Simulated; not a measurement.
# BaGaSnH: stress in a strained cell

Aim: deform BaGaSnH (equal xx and yy strain of -2 %) and compute stress, forces and field gradients with LAPW, PAW and all-electron datasets made for the crystal.

Computed with an electronic-structure code (DFT LDA, scalar-relativistic, unless a step's input says otherwise).

## (1) The system as given

The structure is trigonal, space group P3m1 (No. 156). The conventional cell has a = 4.591 Å, b = 4.591 Å, c = 5.426 Å, α = 90.00°, β = 90.00°, γ = 120.00°. Ba (site symmetry 3m) is surrounded by 3 H at 2.70 Å. Ga (site symmetry 3m) has 1 H at 1.74 Å as nearest neighbours. Around Sn (site symmetry 3m) lie 3 Ga at 2.74 Å. Around H (site symmetry 3m) lie 1 Ga at 1.74 Å.

Structure file:

```
CELL_PARAMETERS angstrom
4.59140 0.00000 0.00000
-2.29570 3.97627 0.00000
0.00000 0.00000 5.42570
ATOMIC_POSITIONS crystal
Ba 0.33333 0.66667 0.00000
Ga 0.00000 0.00000 0.58770
Sn 0.66667 0.33333 0.45940
H 0.00000 0.00000 0.90920
```

Atoms are numbered in the order of the input: Ba1, Ga2, Sn3, H4.

## (2) The deformed structure

Space group P3m1 before, P3m1 after.

## (3) LAPW, all electrons

Input file input.yaml:

```yaml
crystal:
  lattice:
    - [4.4995724079, 0.0, 0.0]
    - [-2.2497862039, 3.8967440113, 0.0]
    - [0.0, 0.0, 5.4257]
  atoms:
    - { symbol: Ba, position: [0.3333333333, 0.6666666667, 0.0] }
    - { symbol: Ga, position: [0.0, 0.0, 0.5877] }
    - { symbol: Sn, position: [0.6666666667, 0.3333333333, 0.4594] }
    - { symbol: H, position: [0.0, 0.0, 0.9092] }
kpoints:
  mp_grid: { grid: [6, 6, 5] }
  band_path:
    path:
      - [0.0, 0.0, 0.0]
      - [0.5, 0.0, 0.0]
      - [0.3333333333, 0.3333333333, 0.0]
      - [0.0, 0.0, 0.0]
      - [0.0, 0.0, 0.5]
      - [0.5, 0.0, 0.5]
      - [0.3333333333, 0.3333333333, 0.5]
      - [0.0, 0.0, 0.5]
      - [0.5, 0.0, 0.5]
    npoints: 5
scf:
  occupations: { method: fermi_dirac, width: 0.02 }
hamiltonian:
  xc: lda
  pseudopotentials: { kind: all_electron, lapw: { basis_error: 0.0005 } }
output:
  forces: true
  stress: true
  eigenvalues: true
```

The run is started by

```console
dft run input.yaml --threads 1 --pin off --max-ram 4096MiB --backend cpu --events-out ev --progress --plain --runs-dir out
```

## (4) Frozen-core PAW

Input file input.yaml:

```yaml
crystal:
  lattice:
    - [4.4995724079, 0.0, 0.0]
    - [-2.2497862039, 3.8967440113, 0.0]
    - [0.0, 0.0, 5.4257]
  atoms:
    - { symbol: Ba, position: [0.3333333333, 0.6666666667, 0.0] }
    - { symbol: Ga, position: [0.0, 0.0, 0.5877] }
    - { symbol: Sn, position: [0.6666666667, 0.3333333333, 0.4594] }
    - { symbol: H, position: [0.0, 0.0, 0.9092] }
kpoints:
  mp_grid: { grid: [6, 6, 5] }
scf:
  occupations: { method: fermi_dirac, width: 0.02 }
hamiltonian:
  xc: lda
  pseudopotentials: { kind: paw }
output:
  forces: true
  stress: true
  eigenvalues: true
  efg: { contact_densities: true }
  write_density: true
  write_potential: true
  elf: true
  volumetric_format: npy
```

## (5) All-electron PAW on datasets made for the crystal

input.yaml, as its differences from that of step 4:

```diff
@@ -16,3 +16,3 @@
   xc: lda
-  pseudopotentials: { kind: paw }
+  pseudopotentials: { kind: all_electron, datasets: crystal }
 output:
@@ -22,5 +22 @@
   efg: { contact_densities: true }
-  write_density: true
-  write_potential: true
-  elf: true
-  volumetric_format: npy
```

(Steps that only read results are left out.)

Q: Predict the outcome of this session. Wanted: pressure; largest shear or deviatoric stress.

As calculated:

| quantity | value |
| --- | --- |
| pressure | LAPW -2.09, PAW -2.10, crystal datasets -2.09 GPa |
| largest shear or deviatoric stress (LAPW) | 1.03 GPa |

What this shows: The largest part of the stress beyond the pressure is 1.03 GPa in size, in the zz component; the atoms are carried along and not relaxed. No run of the undeformed cell stands beside it, so the pressure holds what the given cell had before the change. PAW: stress within 0.01 GPa of LAPW, forces within 2 meV/Å. Crystal datasets: stress within 0.01 GPa of LAPW, forces within 1 meV/Å. Spin-orbit coupling is left out, though the cell holds Ba; in elements this heavy it can shift bands and gaps by tenths of an eV.

Timing: 3 timed runs behind this (inputs of 4 atoms) needed 14 s to 2.8 min of wall time each, on one thread of Arm Neoverse V1. The hosts were shared, and the program was a development build.
